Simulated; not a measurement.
Computed with DFT PBE, scalar-relativistic, plane waves, PAW. Cutoff 420 eV, Γ-centred meshes of about 0.25 Å⁻¹ or finer for metals and 0.3 Å⁻¹ for insulators (2π included), Gaussian smearing. Collinear spin where magnetic atoms keep a moment.

All energies are static (0 K, no zero-point motion).

Two relaxed structures of ZrCoF₆:

1. (ferromagnetic moments up to 2.5 μB)

```
CELL_PARAMETERS angstrom
3.23434 1.86735 2.39973
-3.23434 1.86735 2.39973
0.00000 -3.73470 2.39973
ATOMIC_POSITIONS crystal
Zr 0.50000 0.50000 0.50000
Co 0.00000 0.00000 0.00000
F 0.68554 0.68554 0.07909
F 0.68554 0.07909 0.68554
F 0.31446 0.92091 0.31446
F 0.31446 0.31446 0.92091
F 0.92091 0.31446 0.31446
F 0.07909 0.68554 0.68554
```

2. (ferromagnetic moments up to 2.8 μB)

```
CELL_PARAMETERS angstrom
0.00000 3.91383 3.91383
3.91383 0.00000 3.91383
3.91383 3.91383 0.00000
ATOMIC_POSITIONS crystal
Zr 0.00000 0.00000 0.00000
Co 0.25000 0.25000 0.25000
F 0.74471 0.25529 0.25529
F 0.25529 0.74471 0.74471
F 0.74471 0.25529 0.74471
F 0.25529 0.74471 0.25529
F 0.74471 0.74471 0.25529
F 0.25529 0.25529 0.74471
```

**Question.** Which would you expect to be lower, and how large is the difference?

**Answer.** Cell 1 is lower, by 22 meV/atom. Cell 1 has space group R-3m (No. 166), 10.9 Å³/atom and no gap on its mesh; cell 2 has space group F-43m (No. 216), 15.0 Å³/atom and a gap of 0.63 eV. Counting F atoms around Co and Zr (those within 1.25 times the shortest such distance or 1.15 times the sum of covalent radii, 1.27 where that leaves under three; a plus sign parts nearer from farther groups; the shortest distance is added where it exceeds 1.18 times the sum of covalent radii), cell 1 has Zr 6+6, Co 6 and cell 2 has Zr 6, Co 12 from 2.8 Å. The denser one is the lower, and pressure would at first widen the difference. Both come from trial cells of a structure search, whose lowest cell (Fm-3m, 16.8 Å³/atom) lies 0.58 eV/atom below the lower of the two. The part of the Crystallography Open Database at hand lists ZrCoF6 in space groups No. 148, 225; no cell shown has one of them.

For metals, differences of a few meV/atom aren't resolved. Kohn–Sham gaps at this level usually fall short of measured ones. No Hubbard U is applied to the open shell of Co. The magnetic state reached may not be the lowest. In such compounds a missing gap is often an artefact of a semilocal functional without U, since the open shell pins the Fermi level. Cells relaxed within their symmetry can be saddle points. Some candidate types were left out of the draw beforehand, so a known form may be missing.

Cost: 3 of the runs behind this (PBE cell relaxation; inputs of 8 atoms) needed 54 s to 2.9 min of wall time each, on one thread of Intel Xeon 6975P-C (Granite Rapids). Launch command: `dft run input.yaml --threads 1 --pin off --max-ram 2560MiB --backend cpu --events-out ev --progress --plain --runs-dir out`. The hosts were shared, and the program was a development build.
